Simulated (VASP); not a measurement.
Runs of VASP 6.6.1 on BP. The cell holds a slab with vacuum, 2 atoms: a = 3.179 Å, b = 3.179 Å, c = 28.000 Å, α = 90.00°, β = 90.00°, γ = 120.00°. The cell was built by a generator and needn't be a form met in nature.

```tsv
cell	k mesh	smearing	gap on the mesh (eV)	largest force (eV/Å)
P-6m2, 122.54 Å³/atom	12 × 12 × 1	gaussian 0.02 eV	0.82	-
P3m1, 127.38 Å³/atom	9 × 9 × 1	gaussian 0.1 eV	(a)	1.47
P-6m2, 122.56 Å³/atom	12 × 12 × 1	gaussian 0.02 eV	0.82	-
P3m1, 127.38 Å³/atom	6 × 6 × 1	gaussian 0.1 eV	1.10	1.47
P-6m2, 122.56 Å³/atom	9 × 9 × 1	gaussian 0.1 eV	0.81	-
```

Alike in all rows: task single point; level LDA; potentials or basis VASP PAW LDA potentials, release 64 (B, P); no spin polarisation; cutoff (eV) 520.

Task: Estimate the missing entries.

Result: (a) 1.11.

A k mesh can miss the band edges.

Cost: 5 timed runs behind this (LDA single point; inputs of 2 atoms) needed 17 to 48 s of wall time each (median 28 s), on one MPI rank of Intel Xeon Platinum 8488C (Sapphire Rapids). The hosts were shared with other jobs.
